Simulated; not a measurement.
La2Lu4O9 on the sites of the B-type structure (relaxed group C2/m) at its r2SCAN geometry, run at 3 levels of theory. All values are calculated for a non-magnetic cell, which may be hypothetical.

The PBE+SOC input:
```yaml
crystal:
  lattice:
    - [7.210613441, -1.7329000116, -0.0612957748]
    - [7.210613441, 1.7329000116, -0.0612957748]
    - [-1.64493463, 0.0, 8.5231342338]
  atoms:
    - { symbol: La, position: [0.6336682763, 0.6336682763, 0.4864453303] }
    - { symbol: La, position: [0.3663317237, 0.3663317237, 0.5135546697] }
    - { symbol: Lu, position: [0.0301507354, 0.0301507354, 0.8262312659] }
    - { symbol: Lu, position: [0.691459776, 0.691459776, 0.1296258936] }
    - { symbol: Lu, position: [0.308540224, 0.308540224, 0.8703741064] }
    - { symbol: Lu, position: [0.9698492646, 0.9698492646, 0.1737687341] }
    - { symbol: O, position: [0.1239594922, 0.1239594922, 0.2608836676] }
    - { symbol: O, position: [0.8252933017, 0.8252933017, 0.0350493309] }
    - { symbol: O, position: [0.7838946849, 0.7838946849, 0.3656591691] }
    - { symbol: O, position: [0.4689432791, 0.4689432791, 0.3265922889] }
    - { symbol: O, position: [0.5310567209, 0.5310567209, 0.6734077111] }
    - { symbol: O, position: [0.5, 0.5, 0.0] }
    - { symbol: O, position: [0.1747066983, 0.1747066983, 0.9649506691] }
    - { symbol: O, position: [0.2161053151, 0.2161053151, 0.6343408309] }
    - { symbol: O, position: [0.8760405078, 0.8760405078, 0.7391163324] }
kpoints:
  mp_grid: { grid: [8, 8, 4] }
  band_path:
    path:
      - [0.0, 0.0, 0.0]
      - [-0.2650262716, 0.2650262716, 0.0]
      - [-0.7349737284, -0.2650262716, 0.0]
      - [-0.5, -0.5, 0.0]
      - [-0.5, -0.5, 0.5]
      - [-0.7399127477, -0.2600872523, 0.5]
      - [-0.2600872523, 0.2600872523, 0.5]
      - [0.0, 0.0, 0.5]
      - [-0.5, 0.0, 0.5]
    npoints: 1
hamiltonian:
  xc: pbe
scf:
  occupations: { method: fixed }
  n_extra_bands: 14
magnetization:
  noncollinear: true
  spin_orbit: true
output:
  forces: true
  stress: true
  eigenvalues: true
  write_density: true
  write_potential: true
  elf: true
  volumetric_format: npy
```

Main results, then, where recorded, the levels near the gap in eV from the Fermi energy (columns number the bands from 0), one row a point of the path (Γ, C, C₂, Y₂, M₂, D, D₂, A, L₂):
```
Crystal: 15 atoms, lattice volume = 212.648 Å³
Symmetry: 4 space group operations + 4 with time reversal
Magnetic group: BNS 12.59 (UNI 66)
```
```
Basis set: ecut = 420 eV, 4167 PW (Γ), FFT grids on a1−a2, a2, a3
k-points: 78 of 256
SCF converged after 15 iterations
Free energy (F): -76645.110428 eV
Fermi energy:    11.679489 eV
--- Forces (eV/Å), atoms counted from 1 ---
  atom   1  La    -0.02258      0.00000      0.01405
  atom   2  La      0.02258      0.00000    -0.01405
  atom   3  Lu      0.01223      0.00000    -0.02020
  atom   4  Lu    -0.02091      0.00000      0.00421
  atom   5  Lu      0.02091      0.00000    -0.00421
  atom   6  Lu    -0.01223      0.00000      0.02020
  atom   7  O       0.02925      0.00000      0.11095
  atom   8  O     -0.02053      0.00000      0.02676
  atom   9  O       0.04720      0.00000      0.09496
  atom  10  O     -0.03475      0.00000      0.13050
  atom  11  O       0.03475      0.00000    -0.13050
  atom  12  O       0.00000      0.00000      0.00000
  atom  13  O       0.02053      0.00000    -0.02676
  atom  14  O     -0.04720      0.00000    -0.09496
  atom  15  O     -0.02925      0.00000    -0.11095
--- Stress (GPa, compression-positive) ---
        2.883063       0.000000       0.024949
        0.000000       3.054496       0.000000
        0.024949       0.000000       2.845421
  P = ⅓ Tr σ = 2.9277 GPa (29.277 kbar)
```

With PBE+SOC the valence top lies at Γ and the conduction bottom at Y₂, 3.17 eV higher; the smallest vertical gap, at Y₂–Γ (0.25 of the way from Y₂), is 3.22 eV.

Task: In the first input these blocks are replaced (the band path and keys that only write files left aside):
```yaml
hamiltonian:
  xc: r2scan
scf:
  occupations: { method: fixed }
  n_extra_bands: 7
```
(magnetization left out)
What comes out?

Result:
```
Basis set: ecut = 500 eV, 5429 PW (Γ), FFT grids on a1−a2, a2, a3
k-points: 78 of 256
SCF converged after 10 iterations
Free energy (F): -76654.328500 eV
Fermi energy:    11.304370 eV
--- Forces (eV/Å), atoms counted from 1 ---
  atom   1  La      0.00009      0.00000      0.00253
  atom   2  La    -0.00009      0.00000    -0.00253
  atom   3  Lu    -0.00040      0.00000      0.00264
  atom   4  Lu      0.00111      0.00000      0.00161
  atom   5  Lu    -0.00111      0.00000    -0.00161
  atom   6  Lu      0.00040      0.00000    -0.00264
  atom   7  O     -0.00196      0.00000    -0.00051
  atom   8  O       0.00117      0.00000      0.00222
  atom   9  O       0.00031      0.00000      0.00091
  atom  10  O     -0.00097      0.00000      0.00227
  atom  11  O       0.00097      0.00000    -0.00227
  atom  12  O       0.00000      0.00000      0.00000
  atom  13  O     -0.00117      0.00000    -0.00222
  atom  14  O     -0.00031      0.00000    -0.00091
  atom  15  O       0.00196      0.00000      0.00051
--- Stress (GPa, compression-positive) ---
        0.000866       0.000000       0.000585
        0.000000       0.012846       0.000000
        0.000584       0.000000       0.004029
  P = ⅓ Tr σ = 0.0059 GPa (0.059 kbar)
```
```tsv
band_83	band_84	band_85	band_86	band_87	band_88	band_89	band_90
-0.468	-0.413	-0.172	-0.073	0.000	3.722	4.593	5.173
-0.594	-0.478	-0.453	-0.139	-0.063	4.751	5.158	5.567
-0.594	-0.478	-0.453	-0.139	-0.063	4.751	5.158	5.567
-0.494	-0.459	-0.450	-0.124	-0.120	3.636	4.832	5.146
-0.649	-0.380	-0.257	-0.077	-0.054	3.834	4.750	5.023
-0.608	-0.503	-0.500	-0.138	-0.126	4.724	5.272	5.607
-0.608	-0.503	-0.500	-0.138	-0.126	4.724	5.272	5.607
-0.476	-0.320	-0.319	-0.151	-0.055	4.057	4.592	4.888
-0.671	-0.581	-0.537	-0.102	-0.086	4.728	5.299	5.601
```
The r2SCAN gap is indirect, 3.64 eV (Γ to Y₂), below the direct gap of 3.71 eV at Y₂–Γ (0.25 of the way from Y₂). The mean stress is close to zero (0.01 GPa).

HSE06. Against the first input these blocks differ (the band path and keys that only write files left aside):
```yaml
kpoints:
  mp_grid: { grid: [4, 4, 2] }
hamiltonian:
  xc: hse06
scf:
  occupations: { method: fixed }
  n_extra_bands: 7
```
(magnetization left out)

```
Basis set: ecut = 420 eV, 4167 PW (Γ), FFT grids on a1−a2, a2, a3
k-points: 14 of 32
Exchange kernel: α = 0.2500, screened, ω = 0.2079 Å⁻¹, Wigner–Seitz truncation, v(0) = 1034.0760 eV·Å³, q-mesh 4×4×2
hybrid outer 1: dexx = +1.219e-1 eV, tail = 2.10e-3 eV
hybrid outer 2: dexx = +1.389e-5 eV, tail = 5.19e-7 eV, Δε = 8.80e-3 eV, ΔF = 5.75e-3 eV/Å
hybrid outer 3: dexx = +8.607e-9 eV, tail = 1.01e-8 eV, Δε = 1.64e-4 eV, ΔF = 1.38e-4 eV/Å
hybrid SCF converged: 3 outer / 17 inner (+3 warm-up)
Free energy (F): -76573.336453 eV
Fermi energy:    10.480436 eV
--- Forces (eV/Å), atoms counted from 1 ---
  atom   1  La      0.07852      0.00000      0.04621
  atom   2  La    -0.07852      0.00000    -0.04621
  atom   3  Lu    -0.00030      0.00000      0.00089
  atom   4  Lu    -0.00239      0.00000      0.01692
  atom   5  Lu      0.00239      0.00000    -0.01692
  atom   6  Lu      0.00030      0.00000    -0.00089
  atom   7  O     -0.02854      0.00000      0.13250
  atom   8  O       0.00692      0.00000    -0.00276
  atom   9  O       0.06551      0.00000      0.22260
  atom  10  O       0.00252      0.00000      0.16861
  atom  11  O     -0.00252      0.00000    -0.16861
  atom  12  O       0.00000      0.00000      0.00000
  atom  13  O     -0.00692      0.00000      0.00276
  atom  14  O     -0.06551      0.00000    -0.22260
  atom  15  O       0.02854      0.00000    -0.13250
--- Stress (GPa, compression-positive) ---
        0.251903       0.000000      -0.048405
        0.000000       0.763509       0.000000
       -0.048405       0.000000       0.414301
  P = ⅓ Tr σ = 0.4766 GPa (4.766 kbar)
```
```tsv
band_83	band_84	band_85	band_86	band_87	band_88	band_89	band_90
-0.552	-0.496	-0.304	-0.096	0.000	4.919	5.796	6.485
-0.614	-0.460	-0.429	-0.120	-0.055	5.952	6.384	7.230
-0.614	-0.460	-0.429	-0.120	-0.055	5.952	6.384	7.230
-0.610	-0.571	-0.495	-0.222	-0.213	4.795	6.183	6.343
-0.702	-0.523	-0.321	-0.132	-0.068	5.022	5.996	6.393
-0.609	-0.567	-0.562	-0.128	-0.100	5.930	6.541	7.396
-0.609	-0.567	-0.562	-0.128	-0.100	5.930	6.541	7.396
-0.560	-0.441	-0.432	-0.230	-0.075	5.329	5.795	6.091
-0.698	-0.566	-0.542	-0.096	-0.067	5.928	6.596	7.304
```

HSE06 gives an indirect gap of 4.79 eV, from Γ to Y₂; the least direct gap is 4.92 eV at Γ. With the atoms held, the mean pressure is +0.5 GPa (compression positive). (The program warns that its thresholds are loose for a hybrid's stress.)

Small level splittings and stresses of the hybrids carry the error of their coarser meshes.

Totals of different functionals, or with and without spin-orbit coupling, can't be compared.

Only the levels marked +SOC include spin-orbit coupling.

Time and hardware: 6 timed runs behind this (inputs of 15 atoms) took 12 s to 2 min of wall time each (median 53 s), on one NVIDIA H100 GPU, with 2 threads of AMD EPYC 7R13 (Zen 3). Among them: PBE band structure, 12 s; r2SCAN single point, 23 s; r2SCAN relaxation, 66 s; PBE relaxation, 86 s; HSE06 single point, 2 min. The times give a sense of scale, and aren't a controlled comparison. The hosts were shared with other jobs. The program was a development build.
